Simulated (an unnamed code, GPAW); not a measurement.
# BeSe with GLLB-SC from a Python script

These are simulated results from GPAW 26.7.0, not measurements. The cell was built from a prototype and was relaxed with r2SCAN in plane waves (unnamed code). Not every such cell is a known phase. All runs are without spin polarisation.

Space group P6_3/mmc (No. 194), hexagonal; conventional cell a = 3.668 Å, c = 7.408 Å, 21.58 Å³ an atom. Around Be lie 3 Se at 2.12 Å; around Se lie 3 Be at 2.12 Å.

GLLB-SC is a model potential. Its fundamental gap is the Kohn-Sham gap plus a derivative discontinuity, which the script evaluates at the band edges among the listed k points. Its total energy isn't variational and serves nothing here.

The script, run.py:

```python
import json
from ase import Atoms
from gpaw import GPAW, PW, FermiDirac

atoms = Atoms(['Be', 'Be', 'Se', 'Se'],
              cell=[[3.667763, 0.0, 0.0], [-1.833882, 3.176376, 0.0], [0.0, 0.0, 7.408289]],
              scaled_positions=[[0.333333, 0.666667, 0.25], [0.666667, 0.333333, 0.75], [0.666667, 0.333333, 0.25], [0.333333, 0.666667, 0.75]],
              pbc=True)
calc = GPAW(mode=PW(400), xc='GLLBSC', kpts={'size': (6, 6, 2), 'gamma': True},
            occupations=FermiDirac(0.02), maxiter=100, legacy_gpaw=True, txt='gpaw.txt')
atoms.calc = calc
res = {'energy': atoms.get_potential_energy(force_consistent=True)}
res['electrons'] = calc.get_number_of_electrons()
res['k'] = calc.get_ibz_k_points().tolist()
res['levels'] = [calc.get_eigenvalues(kpt=i).tolist() for i in range(len(res['k']))]
points = [[0.0, 0.0, 0.0], [0.5, 0.0, 0.0], [0.333333, 0.333333, 0.0], [0.0, 0.0, 0.5], [0.5, 0.0, 0.5], [0.333333, 0.333333, 0.5], [0.223958, 0.229167, 0.0], [0.0, -0.5, 0.315104], [0.0, -0.5, 0.25]]
bands = calc.fixed_density(kpts=points, symmetry='off', nbands=round(res['electrons']) // 2 + 6, convergence={'bands': -2}, txt='bands.txt')
res['points'] = [bands.get_eigenvalues(kpt=i).tolist() for i in range(len(points))]
homo, lumo = bands.get_homo_lumo()
potential = calc.hamiltonian.xc.response.calculate_discontinuity_potential(homo, lumo)
res['discontinuity'] = bands.hamiltonian.xc.response.calculate_discontinuity(potential)
json.dump(res, open('results.json', 'w'))
print('free energy (eV):', round(res['energy'], 5))
```

Command: `python run.py`.

The log gpaw.txt, trimmed of paths, versions and times, then the last line on the terminal. An iter line gives the energy in eV and the logarithms of the changes of orbitals (plane waves alone) and density (c: converged):

```
___ ___ ___ _ _ _
 |   |   |_  | | | |

 | | | | | . | | | |

 |__ |  _|___|_____|  26.7.0
 |___|_|

Input parameters:
  kpts: {gamma: True,
         size: (6, 6, 2)}
  maxiter: 100
  mode: {ecut: 400.0,
         name: pw}
  occupations: {fixmagmom: False,
                name: fermi-dirac,
                width: 0.02}
  xc: GLLBSC

System changes: positions, numbers, cell, pbc, initial_charges, initial_magmoms

Initialize ...

species:
  Be:
    name:    Beryllium
    Z:       4.0
    valence: 2
    core:    2
    charge:  0.0  # [|e|]
    compensation charges:
      type: gauss
      rc: 0.25  # [Å]
      lmax: 2
    cutoffs:
      filter: 1.42  # [Å]
      core: 1.84  # [Å]
    projectors
    | kind |    occ | energy [eV] | rcut [Å] |

    |------|--------|-------------|----------|

    |   2s |  2.000 |      -8.330 |    0.794 |

    |   2p |  0.000 |      -4.422 |    0.794 |

    |    s |        |      18.882 |    0.794 |

    Using partial waves for Be as LCAO basis

  Se:
    name:    Selenium
    Z:       34.0
    valence: 6
    core:    28
    charge:  0.0  # [|e|]
    compensation charges:
      type: gauss
      rc: 0.27  # [Å]
      lmax: 2
    cutoffs:
      filter: 1.77  # [Å]
      core: 2.61  # [Å]
    projectors
    | kind |    occ | energy [eV] | rcut [Å] |

    |------|--------|-------------|----------|

    |   4s |  2.000 |     -19.929 |    0.847 |

    |   4p |  4.000 |      -9.440 |    1.005 |

    |    s |        |       7.282 |    0.847 |

    |    p |        |      17.771 |    1.005 |

    |    d |        |       0.000 |    0.847 |

    Using partial waves for Se as LCAO basis

Reference energy: -132906.070617  # eV

Spin-paired calculation

Convergence criteria:
 Maximum [total energy] change in last 3 cyles: 0.0005 eV / valence electron
 Maximum integral of absolute [dens]ity change: 0.0001 electrons / valence electron
 Maximum integral of absolute [eigenst]ate change: 4e-08 eV^2 / valence electron
 Maximum number of scf [iter]ations: 100
 (Square brackets indicate name in SCF output, whereas a 'c' in
 the SCF output indicates the quantity has converged.)

Symmetries present (total): 2

  ( 1  0  0)  (-1  0  0)
  ( 0  1  0)  ( 0 -1  0)
  ( 0  0  1)  ( 0  0 -1)

72 k-points: 6 x 6 x 2 Monkhorst-Pack grid + [1/12,1/12,1/4]
40 k-points in the irreducible part of the Brillouin zone
       k-points in crystal coordinates                weights
   0:     0.00000000    0.00000000    0.00000000          1/72
   1:     0.00000000    0.00000000    0.50000000          1/72
   2:     0.00000000    0.16666667    0.00000000          2/72
   3:     0.00000000    0.16666667    0.50000000          2/72
   4:     0.00000000    0.33333333    0.00000000          2/72
   5:     0.00000000    0.33333333    0.50000000          2/72
   6:     0.00000000    0.50000000    0.00000000          1/72
   7:     0.00000000    0.50000000    0.50000000          1/72
   8:     0.16666667   -0.33333333    0.00000000          2/72
   9:     0.16666667   -0.33333333    0.50000000          2/72
          ...
  39:     0.50000000    0.50000000    0.50000000          1/72

Wave functions: Plane wave expansion
  Cutoff energy: 400.000 eV
  Number of coefficients (min, max): 1531, 1608
  Pulay-stress correction: 0.000000 eV/Ang^3 (de/decut=0.000000)
  Using FFTW library
  ScaLapack parameters: grid=1x1, blocksize=None
  Wavefunction extrapolation:
    Improved wavefunction reuse through dual PAW basis

Occupation numbers: Fermi-Dirac:
  width: 0.0200  # eV

Eigensolver
   Davidson(niter=2)

Densities:
  Coarse grid: 18*18*35 grid
  Fine grid: 36*36*70 grid
  Total Charge: 0.000000

Density mixing:
  Method: separate
  Backend: msr1
  Linear mixing parameter: 0.05
  old densities: 10
  Width of damping distribution: 1.1
  Damping of long wavelength oscillations: 20

Hamiltonian:
  XC and Coulomb potentials evaluated on a 36*36*70 grid
  Using the GLLBSC Exchange-Correlation functional
  External potential:
    NoExternalPotential

XC parameters: GLLBSC functional being used consists of
  -----------------------------------------------------------------------
  | Weight | Module     | Description                                   |

  -----------------------------------------------------------------------
  |  1.000 | SCREENING  | GGA_X_PBE_SOL with 2 nearest neighbor stencil |

  |  1.000 | RESPONSE   | eps=0.0500 eV                                 |

  |  1.000 | XC         | GGA_C_PBE_SOL with 2 nearest neighbor stencil |

  -----------------------------------------------------------------------

Total number of cores used: 1

Number of atoms: 4
Number of atomic orbitals: 16
Number of bands in calculation: 14
Number of valence electrons: 16
Bands to converge: occupied

... initialized

Initializing position-dependent things.

Density initialized from atomic densities
Creating initial wave functions:
  14 bands from LCAO basis set
Positions:
   0 Be    -0.000002    2.117585    1.852072    ( 0.0000,  0.0000,  0.0000)
   1 Be     1.833883    1.058791    5.556217    ( 0.0000,  0.0000,  0.0000)
   2 Se     1.833883    1.058791    1.852072    ( 0.0000,  0.0000,  0.0000)
   3 Se    -0.000002    2.117585    5.556217    ( 0.0000,  0.0000,  0.0000)

Unit cell:
           periodic     x           y           z      points  spacing
  1. axis:    yes    3.667763    0.000000    0.000000    18     0.1765
  2. axis:    yes   -1.833882    3.176376    0.000000    18     0.1765
  3. axis:    yes    0.000000    0.000000    7.408289    35     0.2117

  Lengths:   3.667763   3.667763   7.408289
  Angles:   90.000000  90.000000 120.000006

Effective grid spacing dv^(1/3) = 0.1967

iter:   1   -16.244023
iter:   2   -18.127354   -1.06  -0.97
iter:   3   -17.770140   -2.53  -0.81
iter:   4   -17.312263   -1.57  -0.92
iter:   5   -17.405215   -2.10  -1.54
iter:   6   -17.501694   -3.45  -1.49
iter:   7   -17.482217   -4.26  -1.50
iter:   8   -17.501759   -4.14  -1.56
iter:   9   -17.494244   -5.11  -1.63
iter:  10   -17.525391   -2.82  -1.65
iter:  11   -17.522241   -4.59  -3.01
iter:  12   -17.524194c  -4.55  -2.93
iter:  13   -17.523491c  -5.92  -3.94
iter:  14   -17.522772c  -7.11  -4.11c
iter:  15   -17.522869c  -7.92c -4.70c

Converged after 15 iterations.

Energy contributions relative to reference atoms: (reference = -132906.070617)

Kinetic:        +69.727612
Potential:      -65.040748
External:        +0.000000
XC:             -22.541416
Entropy (-ST):   -0.000000
Local:           +0.331684
SIC:             +0.000000
--------------------------
Free energy:    -17.522869
Extrapolated:   -17.522869

GLLBSC response reference energy: 0.67655 eV (from HOMO)

Showing only first 2 kpts
 Kpt  Band  Eigenvalues  Occupancy
  0     6      0.35497    2.00000
  0     7      0.35500    2.00000
  0     8      5.05866    0.00000
  0     9      6.07666    0.00000

  1     6      0.25961    2.00000
  1     7      0.25961    2.00000
  1     8      6.13865    0.00000
  1     9      6.13866    0.00000

Fermi level: 1.33073

Gap: 4.192 eV
Transition (v -> c):
  (s=0, k=20, n=7, [0.33, -0.33, 0.00]) -> (s=0, k=33, n=8, [0.50, 0.00, 0.50])
Direct/indirect transitions are different
Direct gap: 4.383 eV
Transition at: (s=0, k=38, n=7, [0.50, 0.50, 0.00])

free energy (eV): -17.52287
```

The gap in the log is over the mesh alone; results.json adds the listed points. GLLB-SC gives a gap of 5.84 eV (3.932 eV Kohn-Sham over the listed points plus 1.909 eV discontinuity). On the same cell, plane-wave PBE (unnamed code, 12×12×4 k points and the special points) gives a gap of 3.35 eV and r2SCAN a gap of 3.89 eV; on shared hosts these took about 6.7 and 16 core-seconds on the 4-atom cell. Semilocal gaps usually lie below measured ones.

The runs are scalar-relativistic, without spin-orbit coupling.
